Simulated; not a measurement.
input.yaml

```yaml
crystal:
  lattice:
    - [4.9756623956, 0.0, 0.0]
    - [-2.4878311978, 4.3090500353, 0.0]
    - [0.0, 0.0, 16.2505133842]
  atoms:
    - { symbol: Rb, position: [0.0, 0.0, 0.0] }
    - { symbol: Rb, position: [0.0, 0.0, 0.5] }
    - { symbol: Rb, position: [0.3333333333, 0.6666666667, 0.25] }
    - { symbol: Rb, position: [0.6666666667, 0.3333333333, 0.75] }
hamiltonian:
  xc: pbesol
  pseudopotentials:
    kind: paw
    paw:
      Rb: "pseudopotentials/Rb.paw"
basis:
  ecutwfc: 420
  fft_grid_basis: typed
kpoints:
  mp_grid: { grid: [10, 10, 3], shift: [0, 0, 0] }
magnetization:
  spin_polarized: false
scf:
  occupations: { method: fermi_dirac, width: 0.1 }
output:
  write_density: true
  write_potential: true
  elf: true
  volumetric_format: npy
```

Terminal output

```
Warning: the record states the generating functional pbe (its physics header spells it `PBE`), which answers neither for hamiltonian.xc's functional nor for the pbesol family's — results may be inconsistent (PPs are generated against a specific XC)
Engine: dft, x86_64-unknown-linux-gnu
Pseudopotentials: kind: paw
Pseudopotential: Rb, paw, valence charge 9, recommended cutoff 420 eV (normal) 
Functional definition: PBEsol
  exchange = pbesol_x
  correlation = pbesol_c
Crystal: 4 atoms, lattice volume = 348.417 Å³
Basis set: ecut = 420 eV, 6817 PW (Γ)
Bands: 22, of which v1, the nominal top of the filled ones, is band 18 counted from 1 (17 counted from 0)
Symmetry: 24 space group operations
Space group: P63/mmc (ITA 194), of the structure as read, at distance tolerance 7.0e-5 Å
k-points: 28 of 300
Non-local potential: Rb, projectors of the file, l = 0: 3, l = 1: 2, l = 2: 2
PAW form: soft (Blöchl's): semilocal exchange-correlation on the pseudo side does not see the compensation charge
PAW frozen core: Rb, regenerated for the run's functional, and the local potential with it (the file was generated under x = pbe(κ = 0.804, μ = 0.2195149727645171), c = pbe(β = 0.06672455060314922))
PAW one-centre angular grid: Rb, 110 points (default); XC on 64 Gauss nodes
Initial density: superposition of atomic densities (neutral atoms: chi_scale 0, normalization atom), corrected by the library's trained network
Initial wavefunctions: pseudopotential atomic-orbital guess
Functional: x = pbesol(κ = 0.804, μ = 0.12345679012345678), c = pbesol(β = 0.046)
SCF iter   1: F=—  HF=-12868.032063 eV  |F-HF|=—  |Δ(HF+E_count)|=         —  Δρ=6.10e-4  dr2=5.01e-4  ethr=1.77e-3  ⟨swp⟩=7.5  Hψ=2930  notcnv=0
SCF iter   2: F=—  HF=-12868.032249 eV  |F-HF|=—  |Δ(HF+E_count)|=   1.86e-4  Δρ=2.62e-4  dr2=1.87e-4  ethr=1.39e-6  ⟨swp⟩=3.2  Hψ=1701  notcnv=0
SCF iter   3: F=—  HF=-12868.032316 eV  |F-HF|=—  |Δ(HF+E_count)|=   6.65e-5  Δρ=7.19e-5  dr2=3.70e-5  ethr=5.19e-7  ⟨swp⟩=2.6  Hψ=1151  notcnv=0
SCF iter   4: F=—  HF=-12868.032253 eV  |F-HF|=—  |Δ(HF+E_count)|=   6.23e-5  Δρ=2.60e-5  dr2=1.02e-5  ethr=1.03e-7  ⟨swp⟩=1.9  Hψ=653  notcnv=0
SCF iter   5: F=—  HF=-12868.032253 eV  |F-HF|=—  |Δ(HF+E_count)|=   3.10e-7  Δρ=1.37e-5  dr2=7.17e-7  ethr=2.83e-8  ⟨swp⟩=2.0  Hψ=695  notcnv=0
SCF iter   6: F=-12868.032253 eV  HF=-12868.032253 eV  |F-HF|=4.32e-9  |Δ(HF+E_count)|=   1.50e-7  Δρ=2.07e-6  dr2=2.90e-8  ethr=2.78e-10  ⟨swp⟩=3.5  Hψ=2334  notcnv=0
SCF 1 converged in 6 iterations: F = -12868.032253 eV  dr2 = 2.90e-8
SCF converged after 6 iterations
Free energy (F): -12868.032253 eV
Harris-Foulkes:  -12868.032253 eV  (|F-HF|=4.32e-9)
Internal energy: -12867.915993 eV  (E = F + TS)
E sigma→0 (E₀):  -12867.974123 eV
Entropy (-TS):   -0.116260 eV (-29.065 meV/atom)
Fermi energy:    2.047497 eV
--- Per-component energies (eV) ---
  E_band       = -469.307611
  E_kinetic    = 763.521195
  E_local      = -2805.181198  (includes V_loc(G=0)·N_el)
  E_nonlocal   = 700.642845
  E_hartree    = 780.698488
  E_xc         = -511.065228
  E_vxc        = -537.153134  (∫ρ·V_xc dr)
  E_paw        = -10277.116326  (= ΣΔE_a)
  E_vpaw       = -152.533341  (= ΣTr[D̂ρ^β])
  E_aug_tail   = -0.000005  (compensation charges beyond the density's cutoff)
  E_ewald      = -1519.910448
  E_core_change = 0.494683  (= ΣΔE_core)
  E_smearing   = -0.116260  (= −TS)
  E_closure    = -0.000000  (closes the sum)
  Σ components = -12868.032253   (vs F -12868.032253, Δ=0.00e0)
--- Band table (eV; the first three rows and the last of 28) ---
  k-point 0: bands = ["-26.7660", "-26.7639", "-26.7634", "-26.7613", "-10.9184", "-10.8641", "-10.8630", "-10.8226", "-10.8226", "-10.8152", "-10.8152", "-10.8150", "-10.8150", "-10.8075", "-10.8075", "-10.8072", "0.0238", "0.7193", "0.7199", "2.1804", "2.7435", "4.3838"]
  k-point 1: bands = ["-26.7657", "-26.7649", "-26.7624", "-26.7616", "-10.9111", "-10.8911", "-10.8356", "-10.8216", "-10.8216", "-10.8189", "-10.8189", "-10.8148", "-10.8113", "-10.8113", "-10.8085", "-10.8085", "0.1047", "0.3420", "1.2104", "1.7686", "3.1681", "3.7782"]
  k-point 2: bands = ["-26.7656", "-26.7636", "-26.7631", "-26.7611", "-10.9148", "-10.8651", "-10.8642", "-10.8306", "-10.8252", "-10.8213", "-10.8209", "-10.8171", "-10.8169", "-10.8157", "-10.8088", "-10.8085", "0.1272", "0.8155", "0.8161", "2.2923", "2.7713", "4.3822"]
  k-point 27: bands = ["-26.7605", "-26.7605", "-26.7599", "-26.7598", "-10.8960", "-10.8933", "-10.8928", "-10.8848", "-10.8747", "-10.8724", "-10.8643", "-10.8602", "-10.8442", "-10.8372", "-10.8333", "-10.8303", "2.4504", "2.6079", "3.0274", "3.0789", "3.1788", "3.2068"]
```

Timing: the run behind this (4 atoms in its input) took 2.9 s (wall time) on 2 threads of Intel Xeon 6975P-C (Granite Rapids). The host was shared, and the program was a development build.
